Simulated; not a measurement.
## Two states of FeC$_{2}$Se$_{2}$N$_{2}$

```xyz
7
Lattice="6.1526 0.0000 0.0000 1.2603 -3.5209 0.0000 0.0000 0.0000 16.3356" Properties=species:S:1:pos:R:3 pbc="T T T"
Fe    2.1729   -3.1324    3.0241
C     3.9784   -0.6790    1.5821
C     5.0709   -2.1235    4.2549
N     5.1611   -0.3344    2.0618
N     3.9563   -2.4842    4.1187
Se    2.2675   -1.2119    1.4690
Se    0.6698   -1.5305    4.6224
```

Level: r2SCAN; 500 eV; 3×5×1 (shifted by 0.5, 0.5, 0 steps) mesh; fermi-dirac occupations (width 0.1 eV); the program, fixed geometry.

State A: Fe1 up (collinear spin). State B: no moments (no spin polarisation).

Task: Compare the two self-consistent states.

Result: State A is lower by 142.3 meV an atom at zero smearing; in free energy at this smearing B lies +143.2 meV an atom from A.

```json
{"state": "A", "free energy (meV/atom)": "0.0", "largest moment in a small sphere (μB)": "3.35", "net moment (μB/cell)": "4.00", "gap on mesh (eV)": "0.58", "pressure (GPa)": "-2.8", "largest force (eV/Å)": "10.44"}
{"state": "B", "free energy (meV/atom)": "143.2", "largest moment in a small sphere (μB)": "0.00", "net moment (μB/cell)": "0.00", "gap on mesh (eV)": "1.32", "pressure (GPa)": "-5.0", "largest force (eV/Å)": "11.12"}
```

Origin: a slab in vacuum, so it need not be a known compound. Caveats: the exchange-correlation potential is rough where the density is thin; an odd or shifted mesh can miss the band edges, so this level's true gap may be smaller; atoms or cell far from equilibrium; gaps of Fe, Co and Ni magnets come out low on these datasets; stress is the mean over slab and vacuum.

Run times: of two timed runs behind this (inputs of 7 atoms), the shorter took 43 s of wall time and the longer 2.8 min, on one thread of AMD EPYC 7R13 (Zen 3). Launch command: `dft run input.yaml --threads 1 --pin off --max-ram 2560MiB --backend cpu --events-out ev --progress --plain --runs-dir out`. The hosts were shared with other jobs. The program was a development build.
